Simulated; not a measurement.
The calculation used DFT PBE, scalar-relativistic, plane waves, PAW. Settings: cutoff 420 eV, Γ-centred meshes spaced at most about 0.3 Å⁻¹, and about 0.25 Å⁻¹ or finer for metals (2π included), Gaussian smearing. No spin polarisation.

Each guess is relaxed in cell and atoms at zero pressure, on a coarse mesh first where it starts far from rest and then on a converged one. The steps can't lower the symmetry of the start, but it can rise. Energies are static (0 K, no zero-point motion).

Two unrelaxed guesses for Zn2SiN2:

A.

```cif
data_structure
_symmetry_space_group_name_H-M 'R-3m:H'
_symmetry_Int_Tables_number 166
_cell_length_a 4.4568
_cell_length_b 4.4568
_cell_length_c 12.5830
_cell_angle_alpha 90.000
_cell_angle_beta 90.000
_cell_angle_gamma 120.000
_cell_volume 216.45
loop_
_atom_site_label
_atom_site_type_symbol
_atom_site_symmetry_multiplicity
_atom_site_Wyckoff_symbol
_atom_site_fract_x
_atom_site_fract_y
_atom_site_fract_z
_atom_site_occupancy
Zn1 Zn 6 c 0.33333 0.66667 0.31781 1
Si1 Si 3 b 0.33333 0.66667 0.16667 1
N1 N 6 c 0.00000 0.00000 0.16770 1
```

B.

```cif
data_structure
_symmetry_space_group_name_H-M 'P6/mmm'
_symmetry_Int_Tables_number 191
_cell_length_a 3.5798
_cell_length_b 3.5798
_cell_length_c 7.1427
_cell_angle_alpha 90.000
_cell_angle_beta 90.000
_cell_angle_gamma 120.000
_cell_volume 79.27
loop_
_atom_site_label
_atom_site_type_symbol
_atom_site_symmetry_multiplicity
_atom_site_Wyckoff_symbol
_atom_site_fract_x
_atom_site_fract_y
_atom_site_fract_z
_atom_site_occupancy
Zn1 Zn 2 e 0.00000 0.00000 0.79246 1
Si1 Si 1 a 0.00000 0.00000 0.00000 1
N1 N 2 e 0.00000 0.00000 0.40528 1
```

Question: Do they relax into the same structure? If not, which is lower?

Answer: No. A ends lower, by 0.56 eV/atom. A: R-3m at 14.4 Å³/atom → R-3m at 11.0 Å³/atom; B: P6/mmm at 15.9 Å³/atom → P6/mmm at 19.9 Å³/atom. The shortest distance is 1.89 Å (Zn–N) in the end of A and 1.10 Å (N–N) in the end of B. The end of B holds N–N pairs as short as in free N₂ molecules (shortest 1.10 Å); in the end of A the shortest N–N distance is 2.54 Å. End of A. Conventional cell: a = 2.865 Å, c = 23.235 Å. Around Zn lies 1 N at 1.89 Å; Si has 6 N at 1.91 Å; N has 1 Zn at 1.89 Å and 3 Si at 1.91 Å. End of B. Conventional cell: a = 2.788 Å, c = 14.788 Å. Zn is surrounded by 1 Si at 2.58 Å and 6 Zn at 2.79 Å; around Si lie 2 Zn at 2.58 Å and 6 Si at 2.79 Å; N has 1 N at 1.10 Å.

Ends held by symmetry can be saddle points. Weakly bound directions are ill-defined at this level, which has no dispersion term (P6/mmm), and this can change margins and order among such cells.
